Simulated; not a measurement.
Settings compared: TlBr

Run with:

```bash
dft run input.yaml --threads 1 --pin off --max-ram 2560MiB --backend cpu --events-out ev --progress --plain --runs-dir out
```

input.yaml:

```yaml
crystal:
  lattice:
    - [3.894868, 0.0, 0.0]
    - [0.0, 3.894868, 0.0]
    - [0.0, 0.0, 3.894868]
  atoms:
    - { symbol: Tl, position: [0.0, 0.0, 0.0] }
    - { symbol: Br, position: [0.5, 0.5, 0.5] }
  symmetry: { tolerance: 0.0003 }
kpoints:
  mp_grid: { grid: [5, 5, 5], shift: [0, 0, 0] }
magnetization:
  spin_polarized: false
scf:
  occupations: { method: fermi_dirac }
hamiltonian:
  pseudopotentials: { kind: paw }
  xc: r2scan
basis:
  ecutwfc: 500
output:
  forces: true
  stress: true
  eigenvalues: true
```

Origin of the cell: a known structure type with other elements, at an estimated volume, so it need not be a known compound.

The smearing width isn't typed, so it takes its default of 0.1 eV.

Output of this run (shortened):

```
Pseudopotentials: kind: paw
Pseudopotential: Tl, paw, valence charge 13, recommended cutoff 500 eV (meta_gga), Tl.paw
Pseudopotential: Br, paw, valence charge 7, recommended cutoff 500 eV (meta_gga), Br.paw
Functional definition: r2SCAN
  exchange = r2scan_x(k0 = k0, k1 = k1, a1 = a1)
  correlation = r2scan_c
Crystal: 2 atoms, lattice volume = 59.085 Å³
Basis set: ecut = 500 eV, 1503 PW (Γ), exchange–correlation on 120×120×120 points (64 copies of the dense FFT grid, shifted against one another)
Bands: 14, of which v1, the nominal top of the filled ones, is band 10 counted from 1 (9 counted from 0)
Symmetry: 48 space group operations
Space group: Pm-3m (ITA 221), of the structure as read, at distance tolerance 1.2e-3 Å
[… 7 lines left out …]
Initial density: superposition of atomic densities (neutral atoms: chi_scale 0, normalization atom), corrected by the library's trained network
Functional: x = r2scan, c = r2scan; τ floored in thin density (d = 2e-4 eV/Å³)
SCF iter   1: F=—  HF=-14253.357926 eV  Δρ=6.18e-3  dr2=2.18e-2  dr2_τ=4.22e-3
SCF iter   2: F=—  HF=-14253.354273 eV  Δρ=1.03e-3  dr2=4.83e-4  dr2_τ=5.09e-4
SCF iter   3: F=—  HF=-14253.354402 eV  Δρ=3.94e-4  dr2=6.02e-5  dr2_τ=3.72e-6
SCF iter   4: F=—  HF=-14253.354408 eV  Δρ=7.59e-5  dr2=3.56e-6  dr2_τ=4.49e-7
SCF iter   5: F=—  HF=-14253.354407 eV  Δρ=2.65e-5  dr2=2.34e-7  dr2_τ=1.86e-8
SCF iter   6: F=-14253.354407 eV  HF=-14253.354407 eV  Δρ=7.86e-6  dr2=4.10e-8  dr2_τ=2.92e-9
SCF 1 converged in 6 iterations: F = -14253.354407 eV  dr2 = 4.10e-8
SCF converged after 6 iterations
Free energy (F): -14253.354407 eV
Harris-Foulkes:  -14253.354407 eV  (|F-HF|=2.98e-8)
Internal energy: -14253.354407 eV  (E = F + TS)
E sigma→0 (E₀):  -14253.354407 eV
Entropy (-TS):   -0.000000 eV (-0.000 meV/atom)
Fermi energy:    6.952876 eV
--- Per-component energies (eV) ---
  E_band       = -38.507653
  E_kinetic    = 467.322215
  E_local      = -1179.683910  (includes V_loc(G=0)·N_el)
  E_nonlocal   = 388.219250
  E_hartree    = 413.364156
  E_xc         = -470.875786
  E_vxc        = -272.681396  (∫ρ·V_xc dr)
  E_paw        = -12459.403472  (= ΣΔE_a)
  E_vpaw       = -286.111753  (= ΣTr[D̂ρ^β])
  E_aug_tail   = 0.000018  (compensation charges beyond the density's cutoff)
  E_vtau       = 17.705595  (kinetic-family band-sum trace: ∫τ·v_τ [+ j·A + Jᵃ·Aᵃ] dr)
  E_ewald      = -1413.178446
  E_core_change = 0.881567  (= ΣΔE_core)
  E_smearing   = -0.000000  (= −TS)
  Σ components = -14253.354407   (vs F -14253.354407, Δ=0.00e0)
--- Forces (eV/Å), atoms counted from 1 ---
  atom   1  Tl    -0.000000     0.000000    -0.000000
  atom   2  Br     0.000000     0.000000    -0.000000
  max |Σ_I F_I| component: 0.0 eV/Å
--- Stress (GPa, compression-positive) ---
        2.300913      -0.000000       0.000000
       -0.000000       2.300913       0.000000
        0.000000       0.000000       2.300913
  P = ⅓ Tr σ = 2.3009 GPa (23.009 kbar)
```

The same input was run again with these changes:

1. `scf.n_extra_bands` default → 2
2. `basis.ecutwfc` 500 → "500 eV"
3. `scf.mixing.algorithm` default → anderson; `scf.mixing.beta` default → 0.3; `scf.mixing.ndim` default → 8; `scf.algorithm` default → direct_min
4. `scf.mixing` default → { algorithm: anderson, beta: 0.001, ndim: 1 }; `scf.max_iter` default → 75

```json
{"run": "base", "end": "converged", "SCF iterations": "6", "P (GPa)": "2.30", "max force component (eV/Å)": "0.000", "moment (μB)": "–", "ΔE(σ→0) (meV/atom)": "0"}
{"run": "1", "end": "converged", "SCF iterations": "6", "P (GPa)": "2.30", "max force component (eV/Å)": "0.000", "moment (μB)": "–", "ΔE(σ→0) (meV/atom)": "0.00"}
{"run": "2", "end": "converged", "SCF iterations": "6", "P (GPa)": "2.30", "max force component (eV/Å)": "0.000", "moment (μB)": "–", "ΔE(σ→0) (meV/atom)": "0.00"}
{"run": "3", "end": "converged", "SCF iterations": "5", "P (GPa)": "2.30", "max force component (eV/Å)": "0.000", "moment (μB)": "–", "ΔE(σ→0) (meV/atom)": "0.00"}
{"run": "4", "end": "converged", "SCF iterations": "35", "P (GPa)": "2.30", "max force component (eV/Å)": "0.000", "moment (μB)": "–", "ΔE(σ→0) (meV/atom)": "0.00"}
```

Energies are compared only where functional, datasets, charge and starting cell are the same.

Caveats of the base run: no spin-orbit coupling, though heavy elements are present.

Time of the base run: 1.8 s on 1 thread of Arm Neoverse V2, with other jobs on the host, peak memory 0.39 GiB, from the program's own first density.
